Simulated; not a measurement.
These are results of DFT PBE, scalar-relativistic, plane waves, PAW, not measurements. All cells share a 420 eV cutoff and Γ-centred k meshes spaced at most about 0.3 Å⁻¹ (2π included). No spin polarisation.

Formation energies are uncorrected and refer to the elements' standard structures at the same level.

These are static total energies at zero pressure. Larger cells and other orderings weren't all tried, so the list isn't exhaustive. Kohn–Sham gaps at this level usually fall short of measured ones. The reference form of Se is held partly by dispersion forces, which this level lacks.

A search for Be₃CdSe₄ gave 4 distinct relaxed structures. Coordination counts Se atoms around Be and Cd (those within 1.25 times the shortest such distance or 1.15 times the sum of covalent radii). Cells relaxed within their symmetry can be saddle points.

Task: Which structure of Be₃CdSe₄ came out lowest?

Result: The one with Be and Cd ordered on wurtzite sites, space group Pmn2_1 (No. 31), reached from: a cell proposed by chemical analogy. It has a = 7.670 Å, b = 6.605 Å, c = 6.291 Å, 19.9 Å³/atom, a gap of 2.50 eV on the mesh. Be on a site of symmetry m has 4 Se at 2.23–2.28 Å; Be on a site of symmetry 1 has 4 Se at 2.24–2.31 Å; Cd has 4 Se at 2.63–2.64 Å; around Se on a site of symmetry m lie 3 Be at 2.27 Å and 1 Cd at 2.64 Å; 2 more sites not described. Its energy over the elements is −0.711 eV/atom. It lies below the elements, which doesn't yet make it stable against other compounds or structures. An observed structure of this formula, if there is one, may be missing.

```cif
data_structure
_symmetry_space_group_name_H-M 'Pmn2_1'
_symmetry_Int_Tables_number 31
_cell_length_a 7.6704
_cell_length_b 6.6053
_cell_length_c 6.2906
_cell_angle_alpha 90.000
_cell_angle_beta 90.000
_cell_angle_gamma 90.000
_cell_volume 318.72
loop_
_atom_site_label
_atom_site_type_symbol
_atom_site_symmetry_multiplicity
_atom_site_Wyckoff_symbol
_atom_site_fract_x
_atom_site_fract_y
_atom_site_fract_z
_atom_site_occupancy
Be1 Be 2 a 0.00000 0.18279 0.49756 1
Be2 Be 4 b 0.24929 0.66147 0.49720 1
Cd1 Cd 2 a 0.50000 0.16224 0.50308 1
Se1 Se 2 a 0.00000 0.21233 0.85671 1
Se2 Se 4 b 0.27635 0.64885 0.85607 1
Se3 Se 2 a 0.00000 0.84489 0.42111 1
```

Task: How much higher is the P-43m structure with 20.2 Å³/atom and coordination Be 4, Cd 4 (reached from: VFe3Si4 type (R3), changed on relaxing)?

Result: 46 meV/atom. Its gap on the mesh is 2.61 eV.

Task: How much higher is the I-42m structure with 20.0 Å³/atom and coordination Be 4, Cd 4 (reached from: a cell proposed by chemical analogy)?

Result: 13 meV/atom. Its gap on the mesh is 2.61 eV.

Some candidate types were left out of the draw beforehand, so a known form may be missing.
